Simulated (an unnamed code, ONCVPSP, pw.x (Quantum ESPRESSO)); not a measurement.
Equation-of-state test of one ONCV potential (Ni (Z = 28))

```json
{
 "Element": "nickel (Ni)",
 "Generator": "ONCVPSP 4.0.1.1 (patched build)",
 "Type": "optimised norm-conserving Vanderbilt (ONCV)",
 "Functional": "PBEsol",
 "Relativity": "scalar-relativistic",
 "Frozen core": "[Ne]",
 "Valence charge": "18",
 "Reference configuration": "3s2 3p6 3d8 4s1 (charge +1)",
 "Partial waves": "3s+4s: rc 1.40 bohr, ncon 4, nbas 9, qcut 7.9 1/bohr, 2 projectors; 3p: rc 1.25 bohr, ncon 4, nbas 7, qcut 9.8 1/bohr, 2 projectors, debl 0.4 Ha; 3d: rc 1.30 bohr, ncon 4, nbas 8, qcut 13.2 1/bohr, 3 projectors, debl 2.3 Ha; f scattering state at 0.14 Ha: rc 1.35 bohr, ncon 5, nbas 8, qcut 7.6 1/bohr, 2 projectors, debl 2.5 Ha",
 "Local potential": "polynomial inside 0.96 bohr (lpopt 1, dvloc0 6 Ha)",
 "Core correction": "Teter function fitted to the true core (icmod 2), fcfact 0.5"
}
```

In the p channel the program set the typed energies aside and used -2.954, 0.250 Ha.

Atomic tests: cutoffs needed: 64 Ha and 72 Ha (the cutoffs (Ha) at which the residual kinetic energy of the hardest occupied pseudo-wave falls to 1 and 0.1 mHa per electron); ghost test: no bound ghost flagged; no localised positive-energy state flagged; largest excitation error: +8.4 meV (all-electron minus pseudo) for 3s2 3p6 3d7 4s0, out of 4 test configurations.

Crystal test: bcc Ni in pw.x 7.5, no spin, 17³ k-points, Fermi–Dirac smearing 0.01 Ry, cutoffs 170/680 Ry. The reference is all-electron LAPW (unnamed code) with the same functional, mesh and smearing; V0 and B0 come from Birch–Murnaghan fits to the pressures at five volumes. Errors are pseudo minus all-electron; Δ is the rms difference of the E(V) curves that follow from these fits, minima aligned, over ±6 % about the mean V0. Mesh and smearing are coarse, so the numbers serve the comparison and aren't converged zero-temperature values; the lattice is a test structure that the element need not adopt. Spin polarisation and strong correlation are left out, which matters for this element.

All-electron: a0 = 2.754 Å (V0 = 10.44 Å³/atom), B0 = 224.2 GPa.

Problem. How far does the potential miss the all-electron equation of state?

Solution. mean pressure error (GPa): -0.34; a0 (Å): 2.752; a0 error (%): -0.05; B0 error (%): +0.4; Δ (meV/atom): 0.8.

```json
{"V (Å³/atom)": "9.942", "P all-electron (GPa)": "12.33", "P pseudo (GPa)": "11.96"}
{"V (Å³/atom)": "10.203", "P all-electron (GPa)": "5.42", "P pseudo (GPa)": "5.07"}
{"V (Å³/atom)": "10.465", "P all-electron (GPa)": "-0.55", "P pseudo (GPa)": "-0.89"}
{"V (Å³/atom)": "10.727", "P all-electron (GPa)": "-5.70", "P pseudo (GPa)": "-6.01"}
{"V (Å³/atom)": "10.988", "P all-electron (GPa)": "-10.14", "P pseudo (GPa)": "-10.46"}
```

Problem. At the middle volume, how do free energy and pressure move when the wave cutoff is lowered (ecutrho kept at four times it)?

Solution.

```
cutoff (Ry)  shift of F (meV/atom)  shift of P (GPa)
         76               +19110.3           -891.86
        102                +2776.7           -254.97
        136                  +67.1            -12.52
```

The run at the middle volume (165 k-points, 11 iterations) took about 3.5 min on one core of a shared host (Neoverse-N1, 64 threads, 124 GiB, load 51).
